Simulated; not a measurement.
CuO:

```
CELL_PARAMETERS angstrom
3.42205 0.00000 0.00000
0.00000 3.42205 0.00000
0.00000 0.00000 4.26046
ATOMIC_POSITIONS crystal
Cu 0.00000 0.50000 0.00000
Cu 0.50000 0.00000 0.50000
O 0.00000 0.00000 0.25000
O 0.00000 0.00000 0.75000
```

Measurements of this composition are mostly on another form, of space group No. 15.

Base run:

```yaml
Program: an electronic-structure code
Functional: PBE
Potentials_or_basis: built-in PAW
Cutoff: "420 eV (not typed: the program's choice for these potentials)"
k_mesh: 8 × 8 × 6
Occupations: fermi-dirac, width 0.05 eV
Spin: no spin polarisation
Hubbard_terms: Cu d U = 5 eV
```

Its results: band gap on the k mesh none (metal or under the smearing width); pressure 0.1 GPa.

Task: The run is repeated on the same cell with these changes: hubbard terms from Cu d U = 5 eV to Cu d U = 3 eV. What comes out?

Result: Band gap on the k mesh none (metal or under the smearing width); pressure -1.2 GPa.

Caveats: the run has no spin polarisation; U without spin polarisation on a metal has little footing.

Time and hardware: of two timed runs behind this (PBE+U band structure; inputs of 4 atoms), the shorter needed 9.2 s of wall time and the longer 11 s, on 2 threads of Intel Xeon Platinum 8259CL (Skylake/Cascade Lake). The hosts were shared, and the program was a development build.
